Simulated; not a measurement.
Level of theory: DFT PBE, scalar-relativistic, plane waves, PAW. All cells share a 420 eV cutoff and Γ-centred k meshes spaced about 0.3 Å⁻¹ or finer (0.25 for metals, 2π included). No spin polarisation.

Temperature and zero-point effects are left out.

Compare these two cells of ZrSi7, each relaxed at this level.

A.

```yaml
crystal:
  lattice:
    - [5.40012, 0.00000, 0.00000]
    - [-2.70006, 4.67664, 0.00000]
    - [0.00000, 0.00000, 4.95943]
  atoms:
    - { symbol: Zr, position: [0.00000, 0.00000, 0.00000] }
    - { symbol: Si, position: [0.48738, 0.97476, 0.00000] }
    - { symbol: Si, position: [0.48738, 0.51262, 0.00000] }
    - { symbol: Si, position: [0.02524, 0.51262, 0.00000] }
    - { symbol: Si, position: [0.33814, 0.16907, 0.50000] }
    - { symbol: Si, position: [0.83093, 0.16907, 0.50000] }
    - { symbol: Si, position: [0.83093, 0.66187, 0.50000] }
    - { symbol: Si, position: [0.33333, 0.66667, 0.50000] }
```

B.

```yaml
crystal:
  lattice:
    - [0.00000, 3.94339, 3.94339]
    - [3.94339, 0.00000, 3.94339]
    - [3.94339, 3.94339, 0.00000]
  atoms:
    - { symbol: Zr, position: [0.00000, 0.00000, 0.00000] }
    - { symbol: Si, position: [0.00000, 0.50000, 0.50000] }
    - { symbol: Si, position: [0.50000, 0.00000, 0.50000] }
    - { symbol: Si, position: [0.50000, 0.50000, 0.50000] }
    - { symbol: Si, position: [0.00000, 0.00000, 0.50000] }
    - { symbol: Si, position: [0.50000, 0.00000, 0.00000] }
    - { symbol: Si, position: [0.00000, 0.50000, 0.00000] }
    - { symbol: Si, position: [0.50000, 0.50000, 0.00000] }
```

**Question.** Which is lower in energy, and by how much?

**Answer.** B is lower, by 19 meV/atom. A has Zr and Si ordered on hcp sites, space group P-6m2 (No. 187), 15.7 Å³/atom and no gap on its mesh; B has Zr and Si ordered on fcc sites, space group Fm-3m (No. 225), 15.3 Å³/atom and no gap. Counting Si atoms around Zr (those within 1.25 times the shortest such distance or 1.15 times the sum of covalent radii, 1.27 where that leaves under three), A and B both have Zr 12. A holds Si–Si units of three or more atoms (shortest 2.50 Å); in B the shortest Si–Si distance is 2.79 Å, near bonding range too. Even the lower one lies +0.17 eV/atom against the reference forms of the elements (uncorrected), so neither is stable at this level. Both come from trial cells of a structure search, whose lowest cell (P2_1, 16.0 Å³/atom) lies 174 meV/atom below the lower of the two.

For metals, differences of a few meV/atom aren't resolved. Trial moments fell under 0.15 μB along the way in P-6m2 and Fm-3m; another start might hold them. Cells relaxed within their symmetry can be saddle points. Some structure types and database cells were kept out of the candidates from the start, so a known form may be missing.

Wall time of the runs, where recorded: PBE single point (2 runs, 8 atoms), 2.9 to 9.6 s each on one thread; PBE cell relaxation (3 runs, 8 to 16 atoms), 9.6 to 66 s each on 1 to 4 threads. They ran on AMD EPYC 9R45 (Zen 5). Launch command of the longest: `dft run input.yaml --threads 4 --pin off --max-ram 10240MiB --backend cpu --events-out ev --progress --plain --runs-dir out`. Each time covers all that its run computed. The hosts were shared with other jobs. The program was a development build.
